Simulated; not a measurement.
**BaTa2Bi2O9: a short molecular-dynamics run**

Aim: set BaTa2Bi2O9 (a distorted structure, 14 atoms, not relaxed) in motion for 40 steps of 1 fs under a Langevin thermostat at 300 K, and see how temperature, energy and positions respond.

Method: DFT PBE, plane waves, PAW, scalar-relativistic, no spin polarisation.

The cell holds 14 atoms (BaBi2O9Ta2): a = 4.013 Å, b = 3.993 Å, c = 13.310 Å, α = 84.69°, β = 80.72°, γ = 90.34°.

Coordinates:

```xyz
14
Lattice="-0.0114 4.0128 -0.0232 3.9911 -0.0114 0.1150 1.6152 2.0764 -13.0472" Properties=species:S:1:pos:R:3 pbc="T T T"
O     1.8361    2.1283   -4.0894
O     3.6845    4.0559   -8.7448
Ba    5.5493    6.0000  -12.9145
Ta    1.9617    1.8931   -2.2676
Ta    3.6496    4.0354  -10.6723
O     1.9860    2.0065    0.0443
O     1.8072    4.0556   -6.5237
O     3.7268    2.0871   -6.3939
O     1.9846    4.0459   -1.9987
O     3.9297    1.9454   -1.9514
O     3.6093    2.0808  -10.8652
O     1.6513    4.0698  -10.9901
Bi    1.7155    1.9985   -7.7717
Bi    3.7858    3.9212   -5.1337
```

The structure above is the start of the run; the results belong to its end.

```
                             quantity                                     value
                               length                          40 steps of 1 fs
     temperature, first and last step                             279 and 232 K
             temperature, second half             mean 277 K, from 232 to 329 K
        potential energy, second half               -10 meV/atom from the start
mean square displacement, second half  O 0.027, Ba 0.005, Ta 0.003, Bi 0.001 Å²
```

**Reading.** Against a set 300 K the second half averages 277 K, going from 316 to 232 K over that half. No atom gets farther than 0.36 Å from its start, with the drift of the whole removed, against a typical distance of 2.0 Å between sites at the start. Averages from a run of 40 fs with 14 atoms are rough. The k-mesh is coarse for this cell.

Which input would start the first run of this session?

A: The one that was run. It is one of several that fit.

File input.yaml:

```yaml
crystal:
  lattice:
    - [-0.01138, 4.012799, -0.023245]
    - [3.991116, -0.01138, 0.114996]
    - [1.615189, 2.076445, -13.047246]
  atoms:
    - { symbol: O, position: [0.367952, 0.333327, 0.315715] }
    - { symbol: O, position: [0.663405, 0.651971, 0.674803] }
    - { symbol: Ba, position: [0.982232, 0.989817, 0.996802] }
    - { symbol: Ta, position: [0.381461, 0.421047, 0.176829] }
    - { symbol: Ta, position: [0.581901, 0.583403, 0.822081] }
    - { symbol: O, position: [0.501383, 0.498991, 0.000113] }
    - { symbol: O, position: [0.752197, 0.252247, 0.500891] }
    - { symbol: O, position: [0.265518, 0.733794, 0.496049] }
    - { symbol: O, position: [0.929089, 0.437015, 0.155383] }
    - { symbol: O, position: [0.406198, 0.922251, 0.156968] }
    - { symbol: O, position: [0.086742, 0.56561, 0.837588] }
    - { symbol: O, position: [0.578744, 0.074659, 0.841955] }
    - { symbol: Bi, position: [0.189664, 0.188765, 0.596982] }
    - { symbol: Bi, position: [0.772928, 0.789278, 0.399047] }
kpoints:
  mp_grid: { grid: [4, 4, 1] }
magnetization:
  spin_polarized: false
scf:
  occupations: { method: fermi_dirac, width: 0.05 }
hamiltonian:
  pseudopotentials: { kind: paw }
  xc: pbe
basis:
  ecutwfc: 420
md:
  timestep: 1.0
  n_steps: 40
  ensemble: nvt_langevin
  temperature: 300.0
  initial_velocities: maxwell_boltzmann
  seed: 664083
```

Run with:

```sh
> dft run input.yaml --threads 2 --pin off --max-ram 2560MiB --backend cpu --events-out ev --progress --plain --runs-dir out
```

Timing: the run behind this (14 atoms in its input) took 1.7 min (wall time) on 2 threads of Intel Xeon 6975P-C (Granite Rapids). The host was shared, and the program was a development build.
